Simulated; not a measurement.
## Property card for Mg3NiS4

Level of theory: DFT PBE, scalar-relativistic, plane waves, PAW.

Plane waves to 420 eV, a k mesh through Γ of 10×10×4 on the computed 8-atom cell and Gaussian smearing (0.10 eV); no spin polarisation.

The structure is relaxed at this level of theory with its symmetry kept, and needn't be the ground state of this composition.

```cif
data_structure
_symmetry_space_group_name_H-M 'P4/mmm'
_symmetry_Int_Tables_number 123
_cell_length_a 3.6370
_cell_length_b 3.6370
_cell_length_c 10.1153
_cell_angle_alpha 90.000
_cell_angle_beta 90.000
_cell_angle_gamma 90.000
_cell_volume 133.80
loop_
_atom_site_label
_atom_site_type_symbol
_atom_site_symmetry_multiplicity
_atom_site_Wyckoff_symbol
_atom_site_fract_x
_atom_site_fract_y
_atom_site_fract_z
_atom_site_occupancy
Mg1 Mg 2 g 0.00000 0.00000 0.75805 1
Mg2 Mg 1 d 0.50000 0.50000 0.50000 1
Ni1 Ni 1 c 0.50000 0.50000 0.00000 1
S1 S 1 a 0.00000 0.00000 0.00000 1
S2 S 2 h 0.50000 0.50000 0.23361 1
S3 S 1 b 0.00000 0.00000 0.50000 1
```

| Item | Value |
| --- | --- |
| Space group | P4/mmm (No. 123) |
| Volume per atom | 16.73 Å³ |
| Formation energy from the elements' standard states (uncorrected) | -1.065 eV/atom |
| Kohn–Sham band gap | none (metal) |
| Density of states at the Fermi level | 2.0 states/eV per cell |
| Orbital (Löwdin) character within 0.5 eV of the Fermi level | Ni 3d 54 %, S 3p 38 % |
| Bader charge by site (e) | Mg (2 in the cell) 1.67, Mg (1 in the cell) 1.66, Ni (1 in the cell) 0.62, S (1 in the cell) -1.00, S (2 in the cell) -1.47, S (1 in the cell) -1.68 |

A magnetic start lost its moments in a first run, so spin was left out; other magnetic orders weren't tried.

The cell was found from a structure generator's guess, not taken from experiment. Löwdin shares on free-atom orbitals overweight diffuse shells.

Wall time of the runs with 8 atoms in the input, where recorded: PBE cell relaxation, 32 s; PBE single point (2 runs), 6.8 to 82 s each. They ran on one thread of AMD EPYC 9R45 (Zen 5). Launch command: `dft run input.yaml --threads 1 --pin off --max-ram 2560MiB --backend cpu --events-out ev --progress --plain --runs-dir out`. Each time covers all that its run computed. The hosts were shared, so the times are rough. The program was a development build.
